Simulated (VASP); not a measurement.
# ZnS, surface energy: which settings are enough?

ZnS, slab, 10 atoms in the cell. LDA; PAW potentials Zn, S (LDA set). VASP 6.6.1.

Wanted: surface energy within 0.02 J/m²; top spacing change within 0.8 % of the bulk spacing; face levels within 0.05 eV.

Crystal: ZnS, F-43m; Vacuum (Å): 12; k-point spacing in the plane (1/Å): 0.35; Face: (1 1 0).

Face levels: vacuum level at each face, counted from the middle of the gap.

The series start from free planes on each face: 2; EDIFFG: -0.02; ionic algorithm: IBRION 2; LREAL: .FALSE.; Cutoff ENCUT (eV): 360; atomic planes: 5. Each series keeps the choices made before it, and each single choice may use up half of a tolerance. Times cover all steps of a run.

## EDIFFG

| EDIFFG | Surface energy (J/m²) | Top spacing change (% of the bulk spacing) | Face levels, largest deviation (eV) | Time (s) |
|---|---|---|---|---|
| -0.1 | 0.663 | -10.11 | 0.000 | 476 |
| -0.05 | 0.662 | -9.90 | 0.000 | 558 |
| -0.02 | 0.661 | -9.07 | 0.002 | 750 |
| -0.005 (reference) | 0.661 | -9.22 | 0.000 | 722 |

Chosen: -0.02, the loosest value from which every tighter one stays within half of the tolerance.

## Ionic algorithm

| Ionic algorithm | Surface energy (J/m²) | Top spacing change (% of the bulk spacing) | Face levels, largest deviation (eV) |
|---|---|---|---|
| IBRION 2 | 0.661 | -9.07 | 0.000 |
| IBRION 1 | 0.661 | -9.42 | 0.003 |
| IBRION 1, MAXMIX 40 | 0.661 | -9.39 | 0.003 |
| IBRION 2, POTIM 0.2 | 0.661 | -9.18 | 0.004 |
| IBRION 3 | 0.661 | -9.25 | 0.001 |

Chosen: IBRION 1, MAXMIX 40; it ran faster than the first row here, though the host's load varied.

## LREAL

| LREAL | Surface energy (J/m²) | Top spacing change (% of the bulk spacing) | Face levels, largest deviation (eV) |
|---|---|---|---|
| .FALSE. | 0.661 | -9.39 | 0.000 |
| Auto | 0.661 | -9.38 | 0.001 |

Chosen: .FALSE..

## All choices together

| Input | Surface energy (J/m²) | Top spacing change (% of the bulk spacing) | Face levels, largest deviation (eV) |
|---|---|---|---|
| program defaults, 7 A of vacuum, k spacing 0.5 1/A (naive) | 0.662 | -9.10 | 0.003 |
| chosen settings | 0.661 | -9.39 | 0.003 |
| reference settings throughout | 0.660 | -9.26 | 0.000 |

The chosen settings stay within the tolerance of the reference run, but the reference itself isn't shown to be converged in: Cutoff ENCUT (eV), atomic planes.

Values of the reference run: Face levels: 4.961, 4.961 eV.

## The input

INCAR.step1:
```
ALGO = Normal
EDIFF = 1E-6
ENCUT = 360
GGA = CA
ISMEAR = 0
KPAR = 4
LASPH = True
LCHARG = False
LREAL = False
LWAVE = False
NELM = 120
PREC = Accurate
SIGMA = 0.05
```

INCAR.step3:
```
ALGO = Normal
AMIN = 0.01
DIPOL = 0.5 0.5 0.5
EDIFF = 1E-7
EDIFFG = -0.02
ENCUT = 360
GGA = CA
IBRION = 1
IDIPOL = 3
ISIF = 2
ISMEAR = 0
KPAR = 4
LASPH = True
LCHARG = False
LDIPOL = True
LREAL = False
LVACPOTAV = True
LVHAR = True
LWAVE = False
MAXMIX = 40
NELM = 120
NELMIN = 4
NSW = 80
PREC = Accurate
SIGMA = 0.05
```

KPOINTS.step1:
```
Automatic mesh
0
Gamma
  5 4 28
  0 0 0
```

KPOINTS.step2:
```
Automatic mesh
0
Gamma
  5 4 1
  0 0 0
```

POSCAR.step1:
```
ZnS
1.0
    3.7453036478      0.0000000000      0.0000000000
    0.0000000000      5.2966592140      0.0000000000
    1.8726518240      2.6483296070      1.8726518240
Zn S
1 1
Direct
    0.5000000000      0.7500000000      0.0000000000
    0.0000000000      0.0000000000      0.0000000000
```

POSCAR.step2:
```
ZnS
1.0
    3.7453036478      0.0000000000      0.0000000000
    0.0000000000      5.2966592140      0.0000000000
    0.0000000000      0.0000000000     19.4906072940
Zn S
5 5
Direct
    0.7500000000      0.0000000000      0.3078405875
    0.2500000000      0.5000000000      0.4039202937
    0.7500000000      0.0000000000      0.5000000000
    0.2500000000      0.5000000000      0.5960797063
    0.7500000001      0.0000000000      0.6921594125
    0.2500000000      0.2500000000      0.3078405875
    0.7500000000      0.7500000000      0.4039202937
    0.2500000000      0.2500000000      0.5000000000
    0.7500000000      0.7500000000      0.5960797063
    0.2500000001      0.2500000000      0.6921594125
```

POSCAR.step3:
```
ZnS
1.0
    3.7453036478      0.0000000000      0.0000000000
    0.0000000000      5.2966592140      0.0000000000
    0.0000000000      0.0000000000     19.4906072940
Zn S
5 5
Selective dynamics
Direct
    0.7500000000      0.0000000000      0.3078405875  T T T
    0.2500000000      0.5000000000      0.4039202937  T T T
    0.7500000000      0.0000000000      0.5000000000  F F F
    0.2500000000      0.5000000000      0.5960797063  T T T
    0.7500000001      0.0000000000      0.6921594125  T T T
    0.2500000000      0.2500000000      0.3078405875  T T T
    0.7500000000      0.7500000000      0.4039202937  T T T
    0.2500000000      0.2500000000      0.5000000000  F F F
    0.7500000000      0.7500000000      0.5960797063  T T T
    0.2500000001      0.2500000000      0.6921594125  T T T
```

Commands (each step's output is kept before the next begins):
```
cat potpaw_LDA.64/Zn/POTCAR potpaw_LDA.64/S/POTCAR > POTCAR
cp INCAR.step1 INCAR
cp KPOINTS.step1 KPOINTS
cp POSCAR.step1 POSCAR
mpirun -np 4 vasp_std > vasp.out
rm WAVECAR CHG
cp KPOINTS.step2 KPOINTS
cp POSCAR.step2 POSCAR
mpirun -np 4 vasp_std > vasp.out
rm WAVECAR CHG
cp INCAR.step3 INCAR
cp POSCAR.step3 POSCAR
mpirun -np 4 vasp_std > vasp.out
```

The naive input happens to agree within the tolerance here, in 48 s.

Limits: The face is cut as in the bulk; no reconstruction is tried; band edges are those on the mesh, and even and odd meshes hold different points.

The chosen input took VASP 6.6.1 384 s on 4 cores (Intel Xeon 6975P-C (Granite Rapids)), a shared host.
